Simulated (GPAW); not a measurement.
Set up this calculation in GPAW 26.7.0, as an ASE script.

```yaml
Task: single point
Functional: PBE
Potentials_or_basis: GPAW PAW data sets (gpaw-data 1.2.1)
Cutoff: 800 eV
Basis: pw
k_mesh: 6 × 6 × 6
Occupations: gaussian, width 0.05 eV
Spin: collinear spin, ferromagnetic start
Starting_moments: "[4.0, 0.0] μB"
Fixed_moment: 4 μB
Hubbard_terms: Pr f U = 4 eV
Maxiter: 150
```

The structure of PrS lies in PrS.xyz:

```xyz
2
Lattice="0.0000000000 2.8699998800 2.8699998800 2.8699998800 0.0000000000 2.8699998800 2.8699998800 2.8699998800 0.0000000000" Properties=species:S:1:pos:R:3 pbc="T T T"
Pr     2.8699998800      2.8699998800      2.8699998800
S      0.0000000000      0.0000000000      0.0000000000
```

The cell comes from a database or a generator and needn't be the stable form of this composition.

One way to write it, as run:

run.py

```python
from ase.dft.bandgap import bandgap
from ase.io import read, write
from ase.units import GPa
from gpaw import GPAW, PW

atoms = read('PrS.xyz')
atoms.set_initial_magnetic_moments([4.0, 0.0])

calc = GPAW(mode=PW(800),
            xc='PBE',
            kpts={'size': (6, 6, 6), 'gamma': True},
            occupations={'name': 'methfessel-paxton', 'order': 0, 'width': 0.05, 'fixmagmom': True},
            setups={'Pr': ':f,4.0'},
            nbands=22,
            convergence={'density': 1e-05, 'energy': 1e-05},
            maxiter=150,
            txt='gpaw.txt')
atoms.calc = calc
energy = atoms.get_potential_energy()
forces = atoms.get_forces()
stress = atoms.get_stress()
calc.write('gs.gpw')
write('result.traj', atoms)
print(f'Energy: {energy:.6f} eV')
print('Forces (eV/A):')
print(forces.round(4))
print('Stress (GPa):', (stress / GPa).round(3))
print('Moments:', calc.get_magnetic_moments().round(3))
print('Fermi levels:', calc.get_fermi_levels().round(4), 'eV')
```

Potentials or basis: GPAW PAW data sets (gpaw-data 1.2.1), pw.

Run with:

```bash
$ OMP_NUM_THREADS=1 python run.py
```

Results of the run:

```json
{"Pressure": "8.4 GPa", "Net moment": "4.00 μB per cell", "Site moments": "Pr +2.63; S +0.22 μB"}
```

Caveat: one-centre terms of the f shell are cut off; the gap line of the log is wrong at fixed moment; the magnetic or orbital state may not be the lowest; spin-orbit coupling is left out, which moves the levels of the heavy elements; the total moment is fixed, so each spin has its own Fermi level.

Run time: 53 s on 1 thread of Intel(R) Xeon(R) Platinum 8488C (Sapphire Rapids), with other jobs on the host, peak memory 0.23 GiB.
